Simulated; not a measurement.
The calculation used DFT PBE, scalar-relativistic, plane waves, PAW. All cells share a 420 eV cutoff and Γ-centred k meshes spaced at most about 0.3 Å⁻¹ (about 0.25 or finer for metals, 2π included). No spin polarisation.

Each guess is relaxed in cell and atoms at zero pressure, on a coarse mesh first where it starts far from rest and then on a converged one. The steps can't lower the symmetry of the start, but it can rise. Energies are static (0 K, no zero-point motion).

Two unrelaxed guesses for TiW2N3:

A. (collinear spin from parallel moments)

Space group P-6m2 (No. 187). a = 3.153 Å, b = 3.153 Å, c = 9.264 Å, α = 90.00°, β = 90.00°, γ = 120.00°
| atom | site | symmetry | x | y | z |
| --- | --- | --- | --- | --- | --- |
| Ti | 1b | -6m2 | 0.0000 | 0.0000 | 0.5000 |
| W | 2g | 3m. | 0.0000 | 0.0000 | 0.1667 |
| N | 1e | -6m2 | 0.6667 | 0.3333 | 0.0000 |
| N | 2i | 3m. | 0.6667 | 0.3333 | 0.3333 |

B. (collinear spin from parallel moments)

Space group P-3m1 (No. 164). a = 3.350 Å, b = 3.350 Å, c = 8.207 Å, α = 90.00°, β = 90.00°, γ = 120.00°
```json
{"atom": "Ti", "site": "1a", "symmetry": "-3m.", "x": "0.0000", "y": "0.0000", "z": "0.0000"}
{"atom": "W", "site": "2d", "symmetry": "3m.", "x": "0.3333", "y": "0.6667", "z": "0.6667"}
{"atom": "N", "site": "2d", "symmetry": "3m.", "x": "0.6667", "y": "0.3333", "z": "0.8333"}
{"atom": "N", "site": "1b", "symmetry": "-3m.", "x": "0.0000", "y": "0.0000", "z": "0.5000"}
```

Problem. Where do they end, and which end is lower?

Solution. A ends lower, by 209 meV/atom. A: P-6m2 at 13.3 Å³/atom → P-6m2 at 10.1 Å³/atom; B: P-3m1 at 13.3 Å³/atom → P-3m1 at 10.0 Å³/atom. Counting N atoms around Ti and W (those within 1.25 times the shortest such distance or 1.15 times the sum of covalent radii), the end of A and the end of B both have Ti 6, W 6. End of A. Conventional cell: a = 2.879 Å, c = 8.473 Å. Around Ti lie 6 N at 2.20 Å, 2 W at 2.80 Å and 6 Ti at 2.88 Å; around W lie 6 N at 2.14–2.20 Å, 1 Ti at 2.80 Å and 7 W at 2.87–2.88 Å; around N on a site of symmetry -6m2 lie 6 W at 2.20 Å; 1 more site not described. End of B. Conventional cell: a = 2.961 Å, c = 7.915 Å. Around Ti lie 6 N at 2.09 Å, 6 Ti at 2.96 Å and 6 W at 3.03 Å; W has 6 N at 2.15–2.24 Å, 6 W at 2.96 Å and 3 Ti at 3.03 Å; N on a site of symmetry 3m is surrounded by 3 Ti at 2.09 Å and 3 W at 2.15 Å; 1 more site not described.

Ends held by symmetry can be saddle points. Neither end is the lowest form computed: that has Ti and W ordered on tungsten carbide sites, space group P-62m (No. 189) and lies 61 meV/atom below the better end. Spin–orbit coupling, which can matter for W, is left out. Some candidate types were left out of the draw beforehand, so a known form may be missing.
